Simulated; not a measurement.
An input:

```yaml
crystal:
  lattice:
    - [2.8966050064, 0.0, 0.0]
    - [-1.4483025032, 2.5085335203, 0.0]
    - [0.0, 0.0, 4.6597820347]
  atoms:
    - { symbol: Al, position: [0.3333333333, 0.6666666667, 0.25] }
    - { symbol: Al, position: [0.6666666667, 0.3333333333, 0.75] }
hamiltonian:
  xc: rpbe
  pseudopotentials:
    kind: paw
    paw:
      Al: "pseudopotentials/Al.paw"
basis:
  ecutwfc: 420
  fft_grid_basis: typed
kpoints:
  mp_grid: { grid: [20, 20, 11], shift: [0, 0, 0] }
magnetization:
  spin_polarized: false
scf:
  occupations: { method: fermi_dirac, width: 0.1 }
output:
  write_density: true
  write_potential: true
  elf: true
  volumetric_format: npy
```

Terminal output

```
Engine: dft, x86_64-unknown-linux-gnu
Pseudopotentials: kind: paw
Pseudopotential: Al, paw, valence charge 3, recommended cutoff 420 eV (normal) 
Functional definition: RPBE
  parameter kappa = 0.804
  parameter beta = 0.06672455060314922
  exchange = rpbe_x(kappa = kappa, mu = beta*pi^2/3)
  correlation = pbe_c(beta = beta)
Crystal: 2 atoms, lattice volume = 33.859 Å³
Basis set: ecut = 420 eV, 663 PW (Γ)
Bands: 7, of which v1, the nominal top of the filled ones, is band 3 counted from 1 (2 counted from 0)
Symmetry: 24 space group operations
Space group: P63/mmc (ITA 194), of the structure as read, at distance tolerance 3.2e-5 Å
k-points: 264 of 4400
Non-local potential: Al, projectors of the file, l = 0: 2, l = 1: 2, l = 2: 1
PAW form: soft (Blöchl's): semilocal exchange-correlation on the pseudo side does not see the compensation charge
PAW frozen core: Al, regenerated for the run's functional, and the local potential with it (the file was generated under x = pbe(κ = 0.804, μ = 0.2195149727645171), c = pbe(β = 0.06672455060314922))
PAW one-centre angular grid: Al, 110 points (default); XC on 64 Gauss nodes
Initial density: superposition of atomic densities (neutral atoms: chi_scale 0, normalization atom), corrected by the library's trained network
Initial wavefunctions: pseudopotential atomic-orbital guess
Functional: x = rpbe, c = pbe(β = 0.06672455060314922)
SCF iter   1: F=—  HF=-1080.831163 eV  |F-HF|=—  |Δ(HF+E_count)|=         —  Δρ=2.57e-3  dr2=2.42e-3  ethr=1.77e-3  ⟨swp⟩=5.2  Hψ=14981  notcnv=0
SCF iter   2: F=—  HF=-1080.830803 eV  |F-HF|=—  |Δ(HF+E_count)|=   3.61e-4  Δρ=1.62e-3  dr2=9.76e-4  ethr=4.03e-5  ⟨swp⟩=1.0  Hψ=3960  notcnv=0
SCF iter   3: F=—  HF=-1080.830531 eV  |F-HF|=—  |Δ(HF+E_count)|=   2.72e-4  Δρ=4.34e-5  dr2=4.29e-7  ethr=1.63e-5  ⟨swp⟩=1.2  Hψ=2033  notcnv=0
SCF iter   4: F=—  HF=-1080.830529 eV  |F-HF|=—  |Δ(HF+E_count)|=   1.18e-6  Δρ=7.94e-6  dr2=2.25e-8  ethr=7.15e-9  ⟨swp⟩=2.0  Hψ=2674  notcnv=0
iter 5 did not close the SCF: its close was put off for the readings that it lacked (scf_convergence_deferred on its scf_iter line)
SCF iter   5: F=-1080.830529 eV  HF=-1080.830529 eV  |F-HF|=6.89e-11  |Δ(HF+E_count)|=   8.64e-9  Δρ=1.54e-6  dr2=7.04e-10  ethr=3.75e-10  ⟨swp⟩=1.9  Hψ=2399  notcnv=0
SCF iter   6: F=-1080.830529 eV  HF=-1080.830529 eV  |F-HF|=2.50e-12  |Δ(HF+E_count)|=  4.41e-11  Δρ=1.10e-7  dr2=1.65e-12  ethr=1.17e-11  ⟨swp⟩=1.3  Hψ=5738  notcnv=0
SCF 1 converged in 6 iterations: F = -1080.830529 eV  dr2 = 1.65e-12
SCF converged after 6 iterations
Free energy (F): -1080.830529 eV
Harris-Foulkes:  -1080.830529 eV  (|F-HF|=2.50e-12)
Internal energy: -1080.801195 eV  (E = F + TS)
E sigma→0 (E₀):  -1080.815862 eV
Entropy (-TS):   -0.029334 eV (-14.667 meV/atom)
Fermi energy:    7.775103 eV
--- Per-component energies (eV) ---
  E_band       = 20.616891
  E_kinetic    = 44.720680
  E_local      = 19.549073  (includes V_loc(G=0)·N_el)
  E_nonlocal   = 19.953404
  E_hartree    = 0.194269
  E_xc         = -79.351210
  E_vxc        = -57.239353  (∫ρ·V_xc dr)
  E_paw        = -940.068292  (= ΣΔE_a)
  E_vpaw       = -6.755449  (= ΣTr[D̂ρ^β])
  E_aug_tail   = -0.000003  (compensation charges beyond the density's cutoff)
  E_ewald      = -145.764594
  E_core_change = -0.034523  (= ΣΔE_core)
  E_smearing   = -0.029334  (= −TS)
  E_closure    = 0.000000  (closes the sum)
  Σ components = -1080.830529   (vs F -1080.830529, Δ=0.00e0)
--- Band table (eV; the first three rows and the last of 264) ---
  k-point 0: bands = ["-3.1813", "3.3477", "3.6364", "17.9371", "17.9371", "18.4028", "18.4028"]
  k-point 1: bands = ["-3.1250", "2.3455", "4.7380", "17.9814", "17.9814", "18.4517", "18.4517"]
  k-point 2: bands = ["-2.9561", "1.3134", "6.0676", "17.5915", "18.1146", "18.1146", "18.5978"]
  k-point 263: bands = ["5.1471", "5.2725", "5.9954", "6.2764", "6.9023", "7.3214", "17.3587"]
```

The run behind this (2 atoms in its input) took 2.9 s of wall time on 2 threads (processor not recorded). The program was a development build.
